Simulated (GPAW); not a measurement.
RuN:

```
CELL_PARAMETERS angstrom
0.00000 2.44744 2.44744
2.44744 0.00000 2.44744
2.44744 2.44744 0.00000
ATOMIC_POSITIONS crystal
Ru 0.00000 0.00000 0.00000
N 0.25000 0.25000 0.25000
```

The cell comes from a database or a generator and needn't be the stable form of this composition.

Program: GPAW 26.7.0. Alike in all runs: task single point from a typed occupation; cell as given; k mesh 7 × 7 × 7; cutoff (eV) 600; smearing gaussian 0.05 eV. Hardware: 1 thread of Intel(R) Xeon(R) Processor @ 2.50GHz (Skylake/Cascade Lake), with other jobs on the host.

Task: Order these runs on this cell by their wall time, lowest first.
A. level LDA+U; potentials or basis the program's PAW data sets (release 1.2.1) made for this functional, pw; spin off; U Ru d U = 6 eV; start of the occupation matrix atoms
B. level PBE+U; potentials or basis GPAW PAW data sets (gpaw-data 1.2.1), pw; spin collinear, ferromagnetic start; U Ru d U = 2.5 eV; start of the occupation matrix atoms
C. level PBE+U; potentials or basis GPAW PAW data sets (gpaw-data 1.2.1), pw; spin collinear, ferromagnetic start; U Ru d U = 8 eV; start of the occupation matrix random; cycles with the matrix held 11; symmetry point_group=False

Result: A (19 s), B (54 s), C (1400 s).

Caveats: U without spin polarisation on a metal has little footing (some runs); the occupation matrix was held by a function in the script for the first cycles and then freed (some runs); the end state hangs on it (some runs).
